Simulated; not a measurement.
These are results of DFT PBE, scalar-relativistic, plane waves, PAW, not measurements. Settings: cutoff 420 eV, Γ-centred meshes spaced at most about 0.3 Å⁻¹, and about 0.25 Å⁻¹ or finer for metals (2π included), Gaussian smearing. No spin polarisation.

These are static total energies at zero pressure.

Compare these two cells of Ni2Te2O, each relaxed at this level.

A.

```
Ni Te O
1.0
     3.93535    0.00000    0.00000
     0.00000    3.93535    0.00000
     0.00000    0.00000    6.85380
Ni Te O
2 2 1
Direct
  0.00000 0.50000 0.00000
  0.50000 0.00000 0.00000
  0.00000 0.00000 0.74232
  0.00000 0.00000 0.25768
  0.50000 0.50000 0.00000
```

B.

```
Ni Te O
1.0
    -1.94743    1.94743    5.83699
     1.94743   -1.94743    5.83699
     1.94743    1.94743   -5.83699
Ni Te O
2 2 1
Direct
  0.50000 0.00000 0.50000
  0.00000 0.50000 0.50000
  0.84201 0.84201 0.00000
  0.15799 0.15799 0.00000
  0.50000 0.50000 0.00000
```

Question: Which would you expect to be lower, and how large is the difference?

Answer: B is lower, by 26 meV/atom. A has space group P4/mmm (No. 123), 21.2 Å³/atom and no gap on its mesh; B has space group I4/mmm (No. 139), 17.7 Å³/atom and no gap. Counting O or Te atoms around Ni (for each partner element, those within 1.25 times its shortest distance or 1.15 times the sum of covalent radii, where it is the nearest in units of that sum or under 1.3), A and B both have Ni 6. The denser one is the lower, and pressure would at first widen the difference. Both come from invented guesses.

For metals, differences of a few meV/atom aren't resolved. Spin–orbit coupling, which can matter for Te, is left out. A magnetic state wasn't ruled out in cells without spin, among them P4/mmm, I4/mmm. No Hubbard U is applied to the 3d shell of Ni. Cells relaxed within their symmetry can be saddle points.
